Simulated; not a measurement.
**YbO (zincblende): a single-point run**

Aim: a sound single-point run of YbO (zincblende). The structure is shown as the input types it.

Computed with an electronic-structure code (DFT PBE, scalar-relativistic, plane waves, PAW, unless a step's input says otherwise).

## 1. Starting point

It takes space group F-43m (No. 216, cubic). The conventional cell has a = 5.224 Å, b = 5.224 Å, c = 5.224 Å, α = 90.00°, β = 90.00°, γ = 90.00°. Yb (site symmetry -43m) has 4 O at 2.26 Å as nearest neighbours. O (site symmetry -43m) has 4 Yb at 2.26 Å as nearest neighbours.

Structure file:

```cif
data_structure
_symmetry_space_group_name_H-M 'F-43m'
_symmetry_Int_Tables_number 216
_cell_length_a 5.2238
_cell_length_b 5.2238
_cell_length_c 5.2238
_cell_angle_alpha 90.000
_cell_angle_beta 90.000
_cell_angle_gamma 90.000
_cell_volume 142.55
loop_
_atom_site_label
_atom_site_type_symbol
_atom_site_symmetry_multiplicity
_atom_site_Wyckoff_symbol
_atom_site_fract_x
_atom_site_fract_y
_atom_site_fract_z
_atom_site_occupancy
Yb1 Yb 4 a 0.00000 0.00000 0.00000 1
O1 O 4 d 0.25000 0.25000 0.75000 1
```

## 2. Input and run

input.yaml

```yaml
crystal:
  lattice:
    - [0.0, 2.6119025011, 2.6119025011]
    - [2.6119025011, 0.0, 2.6119025011]
    - [2.6119025011, 2.6119025011, 0.0]
  atoms:
    - { symbol: Yb, position: [0.0, 0.0, 0.0] }
    - { symbol: O, position: [0.25, 0.25, 0.25] }
basis:
  ecutwfc: 420
  ecutrho_ratio: 2
kpoints:
  mp_grid: { grid: [12, 12, 12] }
hamiltonian:
  xc: pbe
scf:
  occupations: { method: gaussian, width: 0.05 }
  max_iter: 80
output:
  forces: true
  stress: true
```

Started as:

```sh
dft run input.yaml --threads 2 --pin off --max-ram 2662MiB --backend cpu --events-out ev --progress --plain --runs-dir out
```

Q: Will this input give a usable result? If not, why, and what should change?

The program finished normally, with warnings (cutoff below recommended). Its log warns: «basis.ecutrho_ratio = 2 (ecutrho = 840 eV) is below the records' recommended 1680 eV»

The suspect setting: basis.ecutrho_ratio is 2. The density cutoff must be at least four times the energy cutoff of the waves.

Run again and compare: set basis.ecutrho_ratio to 4.

Cost: of two timed runs behind this (inputs of 2 atoms), the shorter needed 3.1 s of wall time and the longer 4 s, on 2 threads of Arm Neoverse V1. Of these: PBE single point, 4 s. The hosts were shared, and the program was a development build.
